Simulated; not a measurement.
A relaxed cell of Ga2O3 is given with its symmetry left out. The cell was found from a structure generator's guess, not taken from experiment.

Method: DFT PBE, scalar-relativistic, plane waves, PAW. Cutoff 420 eV, Γ-centred mesh, Gaussian smearing, no spin polarisation.

```
Ga O
1.0
    -1.58167    5.00026    2.37390
     1.58167   -5.00026    2.37390
     1.58167    5.00026   -2.37390
Ga O
2 3
Direct
  0.66576 0.00180 0.66395
  0.33785 0.00180 0.33604
  0.90735 0.69639 0.21096
  0.48543 0.69639 0.78904
  0.35361 0.85361 0.50000
```

Energies over the elements count from the elements' standard structures at the same level (O₂ as a molecule), with no fitted energy shifts.

(1) What space group does it have?

(2) How far does it lie from the elements in energy?

(3) Is it a metal?

Answers

(1) Imm2 (No. 44). Conventional cell: a = 3.163 Å, b = 10.001 Å, c = 4.748 Å. Around Ga lie 4 O at 1.78–1.92 Å; O on a site of symmetry m is surrounded by 3 Ga at 1.89–1.92 Å; O on a site of symmetry mm2 is surrounded by 2 Ga at 1.78 Å.

(2) −1.747 eV/atom. A negative formation energy is needed for stability but isn't enough: competing phases decide.

(3) No, the gap on the 10×10×10 mesh is 1.62 eV.

The last run used a 10×10×10 mesh for its 5-atom cell and Gaussian smearing of 0.02 eV. Kohn–Sham gaps at this level usually fall short of measured ones. A later test with randomly moved atoms came back to the same energy, though modes that don't fit the test's cell weren't probed.

Wall-clock times with 5 atoms in the input, where recorded: PBE single point, 9.7 s; PBE cell relaxation, 89 s. They ran on one thread of Intel Xeon Platinum 8259CL (Skylake/Cascade Lake). Launch command: `dft run input.yaml --threads 1 --pin off --max-ram 3072MiB --backend cpu --events-out ev --progress --plain --runs-dir out`. This isn't a like-for-like benchmark. The hosts were shared, so the times are rough. The program was a development build.
